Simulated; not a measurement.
## Run, RuN

Input file of the program:

```yaml
crystal:
  lattice:
    - [0.0, 2.13945958, 2.13945958]
    - [2.13945958, 0.0, 2.13945958]
    - [2.13945958, 2.13945958, 0.0]
  atoms:
    - { symbol: Ru, position: [0.0, 0.0, 0.0] }
    - { symbol: "N", position: [0.5, 0.5, 0.5] }
kpoints:
  mp_grid: { grid: [9, 9, 9], shift: [0, 0, 0] }
  band_path:
    path:
      - [0.0, 0.0, 0.0]
      - [0.5, 0.0, 0.5]
      - [0.625, 0.25, 0.625]
      - [0.375, 0.375, 0.75]
      - [0.0, 0.0, 0.0]
      - [0.5, 0.5, 0.5]
      - [0.5, 0.25, 0.75]
      - [0.5, 0.0, 0.5]
    npoints: 8
magnetization:
  noncollinear: true
  spin_orbit: true
scf:
  occupations: { method: gaussian, width: 0.0287 }
  lower_state_search: "off"
  max_iter: 200
hamiltonian:
  pseudopotentials: { kind: paw_fr }
  xc: pbe
  hubbard:
    projectors: all-electron-ortho-atomic
    sites: [{ species: Ru, l: d, u_eff: 3.82 }]
basis:
  ecutwfc: 420
  fft_grid_basis: typed
output:
  forces: true
  stress: true
  eigenvalues: true
  bader: true
  populations: true
  elf: true
  write_potential: true
  volumetric_format: npy
  dos:
    e_range: [-12, 8]
    de: 0.05
    projected: { site_lists: { "N": ["N"], Ru: [Ru] } }
    method: { smearing: { sigma: 0.1, scheme: gaussian } }
checkpoint:
  read: saved_state
```

The saved state is an earlier solution for the same cell, perhaps on another mesh. The state carries no moments; the state need not be the lowest.

Output (shortened):

```
Magnetization: |M| = 0.0000 μB,  M = (+0.0000, +0.0000, +0.0000) μB
Absolute magnetization: 0.0000 μB (∫|m|)
  site 0: m = (+0.0000, +0.0000, +0.0000) μB, |m| = 0.0000 μB  (R = 0.88 Å)
  site 1: m = (+0.0000, +0.0000, +0.0000) μB, |m| = 0.0000 μB  (R = 0.88 Å)
Free energy (F): -6259.0730 eV
Harris-Foulkes:  -6259.0730 eV  (|F-HF|=3.80e-8)
Internal energy: -6259.0703 eV  (E = F + TS)
E sigma→0 (E₀):  -6259.0717 eV
Entropy (-TS):   -0.0026 eV (-1.319 meV/atom)
Fermi energy:    19.8981 eV
--- Per-component energies (eV) ---
  E_band       = -56.0990
  E_kinetic    = 645.9351
  E_local      = -1468.2798  (includes V_loc(G=0)·N_el)
  E_nonlocal   = 393.0885
  E_hartree    = 468.3862
  E_xc         = -249.4163
  E_vxc        = -314.0729  (∫ρ·V_xc dr)
  E_hubbard    = 3.0332  (on-site DFT+U / exact-exchange correction)
  E_vhub       = -7.1283  (the Hubbard potential's part of the band-sum identity)
  E_paw        = -3590.6334  (= ΣΔE_a)
  E_vpaw       = -242.4137  (= ΣTr[D̂ρ^β])
  E_aug_tail   =  0.0000  (compensation charges beyond the density's cutoff)
  E_ewald      = -2461.1837
  E_smearing   = -0.0026  (= −TS)
--- Stress (GPa, compression-positive) ---
       10.3271       0.0000       0.0000
        0.0000      10.3271       0.0000
        0.0000       0.0000      10.3271
  P = ⅓ Tr σ = 10.3271 GPa (103.271 kbar)
--- Löwdin populations: 2 sites ---
  site symbol       q [e]
     0     Ru     15.3094
     1      N      5.6359
  spilling = 0.0026 (of n_electrons = 21.0000)
--- Bader charges: 2 sites ---
  site symbol  charge [e]  shift [e]  m_x [muB]  m_y [muB]  m_z [muB]
     0     Ru      1.1071     0.0029     0.0000     0.0000     0.0000
     1      N     -1.1071     0.0029     0.0000     0.0000     0.0000
```

Total energies depend on the potentials used, so only differences within one code and one set of settings carry meaning.

Origin: a known structure type with other elements, at an estimated volume, so it need not be a known compound. Caveats: started without moments under time reversal, so no moment could form.

Time and hardware: the run behind this (2 atoms in its input) took 8.7 s (wall time) on 2 threads (processor not recorded). The program was a development build.
